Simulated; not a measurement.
Theory: DFT PBE, scalar-relativistic, plane waves, PAW. All cells share a 420 eV cutoff and Γ-centred k meshes spaced at most about 0.3 Å⁻¹ (about 0.25 or finer for metals, 2π included). Spin is collinear.

Temperature and zero-point effects are left out.

Compare these two cells of MgPdC₄N₄, each relaxed at this level.

1. (parallel moments up to 0.8 μB)

```yaml
crystal:
  lattice:
    - [6.08580, 0.00000, 0.00000]
    - [0.00000, 6.08580, 0.00000]
    - [0.00000, 0.00000, 6.08580]
  atoms:
    - { symbol: Mg, position: [0.50000, 0.50000, 0.50000] }
    - { symbol: Pd, position: [0.00000, 0.00000, 0.00000] }
    - { symbol: C, position: [0.19493, 0.19493, 0.19493] }
    - { symbol: C, position: [0.19493, 0.80507, 0.80507] }
    - { symbol: C, position: [0.80507, 0.19493, 0.80507] }
    - { symbol: C, position: [0.80507, 0.80507, 0.19493] }
    - { symbol: N, position: [0.30582, 0.30582, 0.30582] }
    - { symbol: N, position: [0.30582, 0.69418, 0.69418] }
    - { symbol: N, position: [0.69418, 0.30582, 0.69418] }
    - { symbol: N, position: [0.69418, 0.69418, 0.30582] }
```

2. (parallel moments up to 1.1 μB)

```yaml
crystal:
  lattice:
    - [6.27911, 0.00000, 0.00000]
    - [0.00000, 6.27911, 0.00000]
    - [0.00000, 0.00000, 6.27911]
  atoms:
    - { symbol: Mg, position: [0.00000, 0.00000, 0.00000] }
    - { symbol: Pd, position: [0.50000, 0.50000, 0.50000] }
    - { symbol: C, position: [0.20052, 0.20052, 0.20052] }
    - { symbol: C, position: [0.20052, 0.79948, 0.79948] }
    - { symbol: C, position: [0.79948, 0.20052, 0.79948] }
    - { symbol: C, position: [0.79948, 0.79948, 0.20052] }
    - { symbol: N, position: [0.30793, 0.30793, 0.30793] }
    - { symbol: N, position: [0.30793, 0.69207, 0.69207] }
    - { symbol: N, position: [0.69207, 0.30793, 0.69207] }
    - { symbol: N, position: [0.69207, 0.69207, 0.30793] }
```

Problem. Which placement of the atoms is lower in energy, and by how much?

Solution. Cell 1 is lower, by 224 meV/atom. The two share one framework of sites and differ in which element sits where. Cell 1 has space group P-43m (No. 215), 22.5 Å³/atom and no gap on its mesh; cell 2 has space group P-43m (No. 215), 24.8 Å³/atom and no gap. The shortest distance is 1.17 Å (C–N) in cell 1 and 1.17 Å (C–N) in cell 2. The denser one is the lower, and pressure would at first widen the difference. Even the lower one lies +0.33 eV/atom against the reference forms of the elements (uncorrected), so neither is stable at this level. In cell 1, around Mg lie 4 N at 2.05 Å; around Pd lie 4 C at 2.05 Å; C is surrounded by 1 N at 1.17 Å and 1 Pd at 2.05 Å; N has 1 C at 1.17 Å and 1 Mg at 2.05 Å. In cell 2, Mg has 4 C at 2.18 Å; Pd is surrounded by 4 N at 2.09 Å; C is surrounded by 1 N at 1.17 Å and 1 Mg at 2.18 Å; N is surrounded by 1 C at 1.17 Å and 1 Pd at 2.09 Å. Both come from invented guesses.

Another magnetic order may lie lower.
